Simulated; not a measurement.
# zincblende-structured TiP

The computed numbers are results of r²SCAN, scalar-relativistic (no spin polarisation) in a plane-wave PAW code at 500 eV, Γ-centred 10×10×10 mesh, 0.05 eV Gaussian smearing. The datasets are the program's generated set soft_2.

Space group F-43m (No. 216). a = 5.537 Å, b = 5.537 Å, c = 5.537 Å, α = 90.00°, β = 90.00°, γ = 90.00°
```csv
atom,site,symmetry,x,y,z
Ti,4a,-43m,0.0000,0.0000,0.0000
P,4d,-43m,0.2500,0.2500,0.7500
```

This is a trial structure; measured cells of the compound in the Crystallography Open Database are in space group P63/mmc.

The cell above was scaled in volume, its shape and atoms being fixed by the lattice's symmetry. Energies are counted from the cell above.

The cell is relaxed to zero pressure at this level.

| V (Å³/atom) | ΔE (meV/atom) | P from the stress (GPa) |
| --- | --- | --- |
| 20.373 | 10.49 | 4.09 |
| 20.797 | 2.54 | 1.95 |
| 21.222 | 0.00 | 0.00 |
| 21.646 | 2.38 | -1.77 |
| 22.070 | 9.21 | -3.37 |
| 22.707 | 26.94 | -5.50 |

**Question.** Do the energies and the pressures agree? Compare −ΔE/ΔV between neighbouring points (1 meV/Å³ = 0.1602 GPa) with the mean of their pressures.

**Answer.** 
| interval (Å³/atom) | −ΔE/ΔV (GPa) | mean P (GPa) |
| --- | --- | --- |
| 20.37 to 20.80 | 3.0 | 3.0 |
| 20.80 to 21.22 | 1.0 | 1.0 |
| 21.22 to 21.65 | -0.9 | -0.9 |
| 21.65 to 22.07 | -2.6 | -2.6 |
| 22.07 to 22.71 | -4.5 | -4.4 |
They differ by 0.02 GPa at most.

**Question.** What do the two routes give for V0, B0 and B0′?

**Answer.** A third-order Birch–Murnaghan fit of the energies: V0 = 21.22 Å³/atom, B0 = 93 GPa, B0′ = 3.9. A polynomial of P in ln V, with B = −dP/d ln V at P = 0: V0 = 21.22 Å³/atom, B0 = 93 GPa, B0′ = 3.9.

B0·V0 = 92.7 GPa × 21.22 Å³ = 12.27 eV/atom sets the scale: near the minimum ΔE ≈ ½ B0 V0 x², with x = V/V0 − 1, and a pressure of 0.9 GPa squeezes the volume by about 1 %. At the ends of the curve: x = −4.0 % predicts 9.8 meV/atom and the run gives 10.5; x = +7.0 % predicts 30.1 meV/atom and the run gives 26.9. The curve is steeper than the parabola on the compressed side and flatter on the expanded side: the bulk modulus rises with pressure.

The cell is a metal with an odd number of electrons, and spin polarisation wasn't tried.

Time and hardware: 6 of the runs behind this (r2SCAN single point; inputs of 2 atoms) took 3.3 to 24 s of wall time each (median 3.8 s), on 2 threads of Arm Neoverse V1. Launch command: `dft run input.yaml --threads 2 --pin off --max-ram 2662MiB --backend cpu --events-out ev --progress --plain --runs-dir out`. The hosts were shared, and the program was a development build.
